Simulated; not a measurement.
**Structure relaxation of LiRe₃**

Computed with an electronic-structure code, DFT PBE, scalar-relativistic, plane waves, PAW. Cutoff 420 eV, Γ-centred k mesh, Gaussian smearing, no spin polarisation in the final step.

The start puts LiRe₃ on the Na3As structure type (P6_3/mmc, No. 194), with Li in place of As, Re in place of Na, at a guessed volume.

```
Li Re
1.0
     4.32678    0.00000    0.00000
    -2.16339    3.74710    0.00000
     0.00000    0.00000    7.55899
Li Re
2 6
Direct
  0.33333 0.66667 0.25000
  0.66667 0.33333 0.75000
  0.00000 0.00000 0.25000
  0.00000 0.00000 0.75000
  0.33333 0.66667 0.58330
  0.66667 0.33333 0.08330
  0.33333 0.66667 0.91670
  0.66667 0.33333 0.41670
```

Cell and atoms relax at zero pressure; the relaxation can't lower the symmetry of the start. After a coarse first stage the cell is made exact in the group found at 0.06 Å.

Energies over the elements count from the elements' standard structures at the same level, with no empirical corrections.

(1) Describe the relaxed structure.

(2) What are its volume, energy, density and gap?

Answers

(1) It keeps P6_3/mmc (No. 194). The result has the Na3As structure. Conventional cell: a = 4.240 Å, c = 7.146 Å. Li is coordinated by 2 Re at 2.31 Å, 3 Re at 2.45 Å and 6 Re at 2.76 Å; Re on Wyckoff site b (2 atoms of the primitive cell) is coordinated by 3 Li at 2.45 Å and 6 Re at 2.76 Å; Re on Wyckoff site f (4 atoms of the primitive cell) has 1 Li at 2.31 Å, 7 Re at 2.53–2.76 Å and 3 Li at 2.76 Å.

Space group P6_3/mmc (No. 194). a = 4.240 Å, b = 4.240 Å, c = 7.146 Å, α = 90.00°, β = 90.00°, γ = 120.00°
```csv
atom,site,symmetry,x,y,z
Li,2c,-6m2,0.3333,0.6667,0.2500
Re,2b,-6m2,0.0000,0.0000,0.2500
Re,4f,3m.,0.3333,0.6667,0.5729
```

(2) The volume per atom is 13.90 Å³ and the density is 16.89 g/cm³. The energy over the elements is 0.65 eV/atom. The gap on the 12×12×6 mesh is 0 eV (a metal).

The final run used a 12×12×6 mesh on its 8-atom cell and 0.10 eV smearing. The k mesh leaves about 4 meV/atom of noise in metals. Spin–orbit coupling is left out. A structure relaxed within its symmetry needn't be a true minimum. The steps took roughly 2.6 core-minutes in all.